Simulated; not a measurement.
# Te2Pt: the cost of one run

Computed with an electronic-structure code (DFT PBE+D3(BJ), scalar-relativistic, plane waves, PAW, unless a step's input says otherwise).

The COD entry's cell or inner coordinates are ideal or old and differ from later refinements, so a difference from it is no clean test against experiment.

### 1 Starting point

The structure is trigonal, space group P-3m1 (No. 164). Conventional cell: a = 4.018 Å, b = 4.018 Å, c = 5.212 Å, α = 90.00°, β = 90.00°, γ = 120.00°. Around Te (site symmetry 3m) lie 3 Pt at 2.66 Å. Around Pt (site symmetry -3m) lie 6 Te at 2.66 Å.

Structure file:

```
Te Pt
1.0
     4.01800    0.00000    0.00000
    -2.00900    3.47969    0.00000
     0.00000    0.00000    5.21200
Te Pt
2 1
Direct
  0.33333 0.66667 0.25000
  0.66667 0.33333 0.75000
  0.00000 0.00000 0.00000
```

The structure comes from the Crystallography Open Database.

(A quick probe on a coarse mesh, which set the mesh and smearing, is not shown.)

### 3 Coarse relaxation

input.yaml

```yaml
crystal:
  lattice:
    - [4.0179994522, 0.0, 0.0]
    - [-2.0089997261, 3.4796895981, 0.0]
    - [0.0, 0.0, 5.2119993301]
  atoms:
    - { symbol: Te, position: [0.3333333333, 0.6666666667, 0.25] }
    - { symbol: Te, position: [0.6666666667, 0.3333333333, 0.75] }
    - { symbol: Pt, position: [0.0, 0.0, 0.0] }
basis:
  ecutwfc: 420
kpoints:
  mp_grid: { grid: [6, 6, 4] }
hamiltonian:
  xc: pbe
  dispersion: d3bj
scf:
  occupations: { method: gaussian, width: 0.1 }
output:
  forces: true
  stress: true
  eigenvalues: true
relax:
  adjacent_minimum: "off"
  f_tol: 0.05
  max_steps: 80
  cell: { stress_tol: 0.5 }
```

Launch:

```
dft run input.yaml --threads 2 --pin off --max-ram 5632MiB --backend cpu --events-out ev --progress --plain --runs-dir out
```

**Question.** How long does this run take on 2 threads of Arm Neoverse V1, shared host, and how much memory does it need?

About 9.6 s, with a peak of 0.39 GiB.
